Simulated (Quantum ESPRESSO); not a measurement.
A run of Quantum ESPRESSO 7.5 is set up as follows.

Contents of pw.in:

```
&CONTROL
  calculation = 'scf'
  prefix = 'pwscf'
  outdir = './tmp'
  pseudo_dir = './pseudo'
  tprnfor = .true.
  disk_io = 'nowf'
/
&SYSTEM
  ibrav = 0
  nat = 4
  ntyp = 2
  ecutwfc = 45
  ecutrho = 360
  nbnd = 36
  occupations = 'smearing'
  smearing = 'gaussian'
  degauss = 0.00367493
  nosym = .true.
/
&ELECTRONS
  conv_thr = 1d-06
  electron_maxstep = 100
  mixing_beta = 0.3
  mixing_ndim = 12
  startingpot = 'file'
  mixing_fixed_ns = 12
/
ATOMIC_SPECIES
Ni    58.6934 ni_pbesol_v1.4.uspp.F.UPF
O     15.9990 o_pbesol_v1.2.uspp.F.UPF
CELL_PARAMETERS angstrom
   3.2262774900    0.0000000000    0.0000000000
  -1.6131387500    2.7940382700    0.0000000000
   0.0000000000    0.0000000000    5.2838976400
ATOMIC_POSITIONS crystal
Ni     0.6666666667    0.3333333333    0.0000000000
Ni     0.3333333333    0.6666666667    0.5000000000
O      0.6666666667    0.3333333333    0.6252000000
O      0.3333333333    0.6666666667    0.1252000000
K_POINTS automatic
5 5 3 0 0 0
HUBBARD {ortho-atomic}
U Ni-3d 2.0
```

The input start.in:

```
&CONTROL
  calculation = 'scf'
  prefix = 'pwscf'
  outdir = './tmp'
  pseudo_dir = './pseudo'
  disk_io = 'nowf'
/
&SYSTEM
  ibrav = 0
  nat = 4
  ntyp = 2
  ecutwfc = 45
  ecutrho = 360
  nbnd = 36
  occupations = 'smearing'
  smearing = 'gaussian'
  degauss = 0.00367493
  nosym = .true.
/
&ELECTRONS
  conv_thr = 1d-06
  electron_maxstep = 1
  mixing_beta = 0.3
  mixing_ndim = 12
  scf_must_converge = .false.
/
ATOMIC_SPECIES
Ni    58.6934 ni_pbesol_v1.4.uspp.F.UPF
O     15.9990 o_pbesol_v1.2.uspp.F.UPF
CELL_PARAMETERS angstrom
   3.2262774900    0.0000000000    0.0000000000
  -1.6131387500    2.7940382700    0.0000000000
   0.0000000000    0.0000000000    5.2838976400
ATOMIC_POSITIONS crystal
Ni     0.6666666667    0.3333333333    0.0000000000
Ni     0.3333333333    0.6666666667    0.5000000000
O      0.6666666667    0.3333333333    0.6252000000
O      0.3333333333    0.6666666667    0.1252000000
K_POINTS automatic
5 5 3 0 0 0
HUBBARD {ortho-atomic}
U Ni-3d 2.0
```

Contents of occup.txt:

```
 0.9788  0.0964 -0.0774  0.0370  0.0640
 0.0964  0.5618  0.3519 -0.1685 -0.2910
-0.0774  0.3519  0.7174  0.1353  0.2337
 0.0370 -0.1685  0.1353  0.9352 -0.1119
 0.0640 -0.2910  0.2337 -0.1119  0.8068
 0.8620  0.1584 -0.2674 -0.0127  0.1491
 0.1584  0.8183  0.3068  0.0146 -0.1711
-0.2674  0.3068  0.4819 -0.0246  0.2888
-0.0127  0.0146 -0.0246  0.9988  0.0137
 0.1491 -0.1711  0.2888  0.0137  0.8390
 0.0000  0.0000  0.0000  0.0000  0.0000
 0.0000  0.0000  0.0000  0.0000  0.0000
 0.0000  0.0000  0.0000  0.0000  0.0000
 0.0000  0.0000  0.0000  0.0000  0.0000
 0.0000  0.0000  0.0000  0.0000  0.0000
 0.0000  0.0000  0.0000  0.0000  0.0000
 0.0000  0.0000  0.0000  0.0000  0.0000
 0.0000  0.0000  0.0000  0.0000  0.0000
 0.0000  0.0000  0.0000  0.0000  0.0000
 0.0000  0.0000  0.0000  0.0000  0.0000
```

Potentials or basis: GBRV 1.5 PBEsol.

The run is started by

```sh
$ OMP_NUM_THREADS=1 pw.x -in start.in > start.out
$ cp occup.txt tmp/pwscf.save/occup.txt
$ OMP_NUM_THREADS=1 pw.x -in pw.in > pw.out
```

Predict the largest force.

0.162 eV/Å.

What does it give for the band gap on the k mesh?

None (metal or under the smearing width).

Forces on the atoms (eV/Å):
```
Ni   0.001  0.002 -0.145
Ni   0.000 -0.001 -0.162
O   -0.001  0.000  0.151
O   -0.001 -0.001  0.156
```

Caveat: the k mesh is coarse (spacing up to 0.45 Å⁻¹), so the values aren't converged; the run has no spin polarisation; U without spin polarisation on a metal has little footing. Spin polarisation is off, so any magnetic state and its effect on volume and gap are missing.

Timing: the PBEsol+U single point behind this (4 atoms in its input) took 3.1 min of wall time on one thread of Arm Neoverse V1. The host was shared, so the time is rough.
